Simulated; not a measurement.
Method: DFT PBE, scalar-relativistic, plane waves, PAW. Settings: cutoff 420 eV, Γ-centred meshes spaced at most about 0.3 Å⁻¹, and about 0.25 Å⁻¹ or finer for metals (2π included), Gaussian smearing. No spin polarisation.

Each guess is relaxed in cell and atoms at zero pressure, on a coarse mesh first where it starts far from rest and then on a converged one. The steps can't lower the symmetry of the start, but it can rise. Energies are static (0 K, no zero-point motion).

Two unrelaxed guesses for MgTe2:

A.

```xyz
3
Lattice="3.0049 1.7349 2.9864 -3.0049 1.7349 2.9864 0.0000 -3.4697 2.9864" Properties=species:S:1:pos:R:3 pbc="T T T"
Mg    0.0000    0.0000    0.0000
Te    0.0000    0.0000    2.0611
Te    0.0000    0.0000    6.8981
```

B.

```xyz
6
Lattice="5.7199 0.0000 0.0000 0.0000 5.7199 0.0000 0.0000 0.0000 5.2267" Properties=species:S:1:pos:R:3 pbc="T T T"
Mg    0.0000    0.0000    2.6134
Mg    2.8600    2.8600    2.6134
Te    1.5527    4.4126    0.0000
Te    4.1673    1.3073    0.0000
Te    1.3073    1.5527    0.0000
Te    4.4126    4.1673    0.0000
```

**Question.** Which guess leads to the lower structure, and by how much?

**Answer.** A ends lower, by 14 meV/atom. A: R-3m at 31.1 Å³/atom → R-3m at 28.5 Å³/atom; B: P4/mbm at 28.5 Å³/atom → P4/mmm at 30.6 Å³/atom. Counting Te atoms around Mg (those within 1.25 times the shortest such distance or 1.15 times the sum of covalent radii; a plus sign parts nearer from farther groups), the end of A has Mg 2+6 and the end of B has Mg 8. End of A. Conventional cell: a = 5.555 Å, c = 9.593 Å. Around Mg lie 2 Te at 2.90 Å and 6 Te at 3.22 Å; Te is surrounded by 1 Mg at 2.90 Å, 3 Mg at 3.22 Å and 3 Te at 3.26 Å. End of B. Conventional cell: a = 4.687 Å, c = 4.173 Å. Around Mg lie 8 Te at 3.14 Å; around Te lie 4 Mg at 3.14 Å and 4 Te at 3.31 Å.

Ends held by symmetry can be saddle points. Neither end is the lowest form computed: that has the pyrite type, space group Pa-3 (No. 205), is reached from a cell as deposited in COD and lies 298 meV/atom below the better end. The k mesh leaves some 4 meV/atom of noise in the energy of each metallic cell. Spin–orbit coupling, which can matter for Te, is left out. Some candidate types were left out of the draw beforehand, so a known form may be missing.
